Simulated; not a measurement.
## Mo5W: competing structures

Computed with DFT PBE, scalar-relativistic, plane waves, PAW. All cells share a 420 eV cutoff and Γ-centred k meshes spaced at most about 0.3 Å⁻¹ (about 0.25 or finer for metals, 2π included). No spin polarisation.

The zero of energy is the elements' standard structures at the same level; no fitted shifts are applied.

Temperature and zero-point effects are left out. The comparison covers the computed candidates alone. The k mesh leaves some 4 meV/atom of noise in the energy of each metallic cell. Spin–orbit coupling, which can matter for W, is left out.

Invented guesses were relaxed alike, and ends that match in structure were merged. ΔE counts from the first row. Coordination counts all near atoms (those within 1.25 times the shortest distance at each site; a plus sign parts nearer from farther groups). The ends were matched against large subsets of the Crystallography Open Database and the Materials Project, so a missing match doesn't prove that a structure is unreported.

```json
{"#": "1", "reached from": "Mo and W ordered on fcc sites", "type and space group": "P4/mmm (No. 123)", "atoms": "6", "Å³/atom": "15.8", "coordination": "Mo 8+6, W 8+6", "ΔE (meV/atom)": "0", "gap on mesh (eV)": "0.00", "in databases": "no match", "checks": "no imaginary mode on a 2×2×1 q mesh"}
{"#": "2", "reached from": "Mo and W ordered on bcc sites", "type and space group": "Cmmm (No. 65)", "atoms": "6", "Å³/atom": "15.9", "coordination": "Mo 8+6, W 8+6", "ΔE (meV/atom)": "9", "gap on mesh (eV)": "0.00", "in databases": "no match", "checks": "no imaginary mode at Γ (other wave vectors untested)"}
{"#": "3", "reached from": "Mo and W ordered on fcc sites", "type and space group": "P-3m1 (No. 164)", "atoms": "6", "Å³/atom": "16.3", "coordination": "Mo 6+6, W 6+6", "ΔE (meV/atom)": "380", "gap on mesh (eV)": "0.00", "in databases": "no match", "checks": "-"}
```

The lowest: Space group P4/mmm (No. 123), tetragonal, a = 3.164 Å, c = 9.495 Å. Mo on a site of symmetry 4mm is surrounded by 8 Mo at 2.74 Å, 5 Mo at 3.15–3.16 Å and 1 W at 3.17 Å; around Mo on a second site of symmetry 4mm lie 4 Mo at 2.74 Å, 4 W at 2.74 Å and 6 Mo at 3.16–3.17 Å; around Mo on a site of symmetry 4/mmm lie 8 Mo at 2.74 Å and 6 Mo at 3.16 Å; around W lie 8 Mo at 2.74 Å, 4 W at 3.16 Å and 2 Mo at 3.17 Å. Its energy over the elements is 0.00 eV/atom. The formation energy is too near zero to say whether this cell lies below the elements. An observed structure of this formula, if there is one, may be missing.

```yaml
crystal:
  lattice:
    - [3.16414, 0.00000, 0.00000]
    - [0.00000, 3.16414, 0.00000]
    - [0.00000, 0.00000, 9.49516]
  atoms:
    - { symbol: Mo, position: [0.00000, 0.00000, 0.66608] }
    - { symbol: Mo, position: [0.50000, 0.50000, 0.83288] }
    - { symbol: Mo, position: [0.50000, 0.50000, 0.16712] }
    - { symbol: Mo, position: [0.00000, 0.00000, 0.33392] }
    - { symbol: Mo, position: [0.50000, 0.50000, 0.50000] }
    - { symbol: W, position: [0.00000, 0.00000, 0.00000] }
```

The second: Space group Cmmm (No. 65), orthorhombic, a = 3.165 Å, b = 4.479 Å, c = 13.426 Å. Mo on a site of symmetry mm2 has 6 Mo at 2.74 Å, 2 W at 2.75 Å, 4 Mo at 3.16–3.17 Å and 2 W at 3.17 Å; Mo on a second site of symmetry mm2 has 8 Mo at 2.74 Å and 6 Mo at 3.16–3.17 Å; around Mo on a site of symmetry mmm lie 8 Mo at 2.74 Å and 6 Mo at 3.16–3.17 Å; W has 4 W at 2.74 Å, 4 Mo at 2.75 Å, 2 W at 3.17 Å and 4 Mo at 3.17 Å. Counting all near atoms, the first and the second both have Mo 8+6, W 8+6. Cells relaxed within their symmetry can be saddle points. Some structure types and database cells were kept out of the candidates from the start, so a known form may be missing.
